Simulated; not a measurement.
The calculation used DFT PBE, scalar-relativistic, plane waves, PAW. Settings: cutoff 420 eV, Γ-centred meshes spaced at most about 0.3 Å⁻¹, and about 0.25 Å⁻¹ or finer for metals (2π included), Gaussian smearing. No spin polarisation.

Each guess is relaxed in cell and atoms at zero pressure, on a coarse mesh first where it starts far from rest and then on a converged one. The steps can't lower the symmetry of the start, but it can rise. Energies are static (0 K, no zero-point motion).

Two unrelaxed guesses for BiSb2O2:

A.

Space group P4/mmm (No. 123). a = 3.766 Å, b = 3.766 Å, c = 7.774 Å, α = 90.00°, β = 90.00°, γ = 90.00°
```json
{"atom": "Sb", "site": "2g", "symmetry": "4mm", "x": "0.0000", "y": "0.0000", "z": "0.2785"}
{"atom": "Bi", "site": "1c", "symmetry": "4/mmm", "x": "0.5000", "y": "0.5000", "z": "0.0000"}
{"atom": "O", "site": "2f", "symmetry": "mmm.", "x": "0.0000", "y": "0.5000", "z": "0.0000"}
```

B.

Space group P4/mmm (No. 123). a = 4.166 Å, b = 4.166 Å, c = 7.450 Å, α = 90.00°, β = 90.00°, γ = 90.00°
| atom | site | symmetry | x | y | z |
| --- | --- | --- | --- | --- | --- |
| Sb | 1d | 4/mmm | 0.5000 | 0.5000 | 0.5000 |
| Sb | 1a | 4/mmm | 0.0000 | 0.0000 | 0.0000 |
| Bi | 1c | 4/mmm | 0.5000 | 0.5000 | 0.0000 |
| O | 2g | 4mm | 0.0000 | 0.0000 | 0.7898 |

**Question.** Where do they end, and which end is lower?

**Answer.** B ends lower, by 19 meV/atom. A: P4/mmm at 22.1 Å³/atom → P4/mmm at 31.1 Å³/atom; B: P4/mmm at 25.9 Å³/atom → P4/mmm at 22.5 Å³/atom. The shortest distance is 2.08 Å (Bi–O) in the end of A and 2.00 Å (Sb–O) in the end of B. The end of A holds Sb–Sb pairs (shortest 2.69 Å); in the end of B the shortest Sb–Sb distance is 4.17 Å. End of A. Conventional cell: a = 4.167 Å, c = 8.963 Å. Around Sb lies 1 Sb at 2.69 Å; Bi is surrounded by 4 O at 2.08 Å; O has 2 Bi at 2.08 Å. End of B. Conventional cell: a = 4.172 Å, c = 6.471 Å. Around Sb on its first site lie 8 O at 3.20 Å and 2 Bi at 3.24 Å; Bi has 4 Sb at 2.95 Å, 2 Sb at 3.24 Å and 8 O at 3.56 Å; O is surrounded by 1 Sb at 2.00 Å, 1 O at 2.48 Å, 4 Sb at 3.20 Å and 4 Bi at 3.56 Å; 1 more site not described.

Ends held by symmetry can be saddle points. Neither end is the lowest form computed: that has space group I4/mmm (No. 139) and lies 0.76 eV/atom below the better end. Even the lowest of the cells shown lies +0.19 eV/atom against the elements. The k mesh leaves some 4 meV/atom of noise in the energy of each metallic cell. No dispersion correction is applied, so the spacing and binding between layers, chains or molecules are poorly described (P4/mmm at 31.1 Å³/atom), and this can change margins and order among such cells. Spin–orbit coupling, which can matter for Bi and Sb, is left out. In P4/mmm at 22.5 Å³/atom, P4/mmm at 31.1 Å³/atom an odd number of electrons in the primitive cell allows no gap without spin; a larger cell or a magnetic state could open one. Some candidate types were left out of the draw beforehand, so a known form may be missing.
